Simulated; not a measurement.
## Structure search for La2Y2O

These are results of an electronic-structure code, DFT PBE, scalar-relativistic, plane waves, PAW, not measurements. All cells share a 420 eV cutoff and Γ-centred k meshes spaced at most about 0.3 Å⁻¹ (about 0.25 or finer for metals, 2π included). No spin polarisation.

Formation energies are uncorrected and refer to the elements' standard structures at the same level (O₂ as a molecule).

Temperature and zero-point effects are left out. Only the structures computed here compete, so a lower one can exist. For metals, differences of a few meV/atom aren't resolved.

Invented guesses were relaxed alike, and ends that match in structure were merged. ΔE counts from the first row. Coordination counts La or Y atoms around O (for each partner element, those within 1.25 times its shortest distance or 1.15 times the sum of covalent radii, where it is the nearest in units of that sum or under 1.3).

```
#                         reached from  type and space group  atoms  Å³/atom  coordination  ΔE (meV/atom)  gap on mesh (eV)
1                          random cell      I4/mmm (No. 139)      5     27.4           O 6              0              0.00
2  a cell proposed by chemical analogy      I4/mmm (No. 139)      5     27.1           O 6             23              0.00
3  a cell proposed by chemical analogy        P3m1 (No. 156)      5     29.5           O 4             25              0.00
4  a cell proposed by chemical analogy      P4/mmm (No. 123)      5     26.1           O 6             59              0.00
5  a cell proposed by chemical analogy       P-3m1 (No. 164)      5     27.0           O 6             63              0.00
6  a cell proposed by chemical analogy       P-3m1 (No. 164)      5     28.9           O 6            131              0.00
```

The lowest: Space group I4/mmm (No. 139), tetragonal, a = 5.288 Å, c = 9.813 Å. La is surrounded by 2 O at 2.64 Å, 8 Y at 3.51–3.70 Å and 4 La at 3.74 Å; Y has 1 O at 2.31 Å, 8 La at 3.51–3.70 Å and 4 Y at 3.75 Å; around O lie 2 Y at 2.31 Å and 4 La at 2.64 Å. Its energy over the elements is −1.13 eV/atom. Whether it is stable depends on the other phases of the system, which aren't compared here. An observed structure of this formula, if there is one, may be missing.

Space group I4/mmm (No. 139). a = 5.288 Å, b = 5.288 Å, c = 9.813 Å, α = 90.00°, β = 90.00°, γ = 90.00°
| atom | site | symmetry | x | y | z |
| --- | --- | --- | --- | --- | --- |
| La | 4c | mmm. | 0.5000 | 0.0000 | 0.0000 |
| Y | 4e | 4mm | 0.5000 | 0.5000 | 0.2643 |
| O | 2a | 4/mmm | 0.0000 | 0.0000 | 0.0000 |

The second: Space group I4/mmm (No. 139), tetragonal, a = 4.800 Å, c = 11.749 Å. La has 1 O at 2.68 Å, 4 La at 3.43 Å, 4 Y at 3.60 Å and 4 Y at 3.99 Å; Y has 2 O at 2.40 Å, 4 Y at 3.39 Å, 4 La at 3.60 Å and 4 La at 3.99 Å; O has 4 Y at 2.40 Å and 2 La at 2.68 Å. Counting La or Y atoms around O, the first and the second both have O 6. Cells relaxed within their symmetry can be saddle points.

Space group I4/mmm (No. 139). a = 4.800 Å, b = 4.800 Å, c = 11.749 Å, α = 90.00°, β = 90.00°, γ = 90.00°
| atom | site | symmetry | x | y | z |
| --- | --- | --- | --- | --- | --- |
| La | 4e | 4mm | 0.0000 | 0.0000 | 0.2282 |
| Y | 4c | mmm. | 0.0000 | 0.5000 | 0.0000 |
| O | 2a | 4/mmm | 0.0000 | 0.0000 | 0.0000 |

Some types were kept out of the candidates beforehand, so the set may lack a known form.
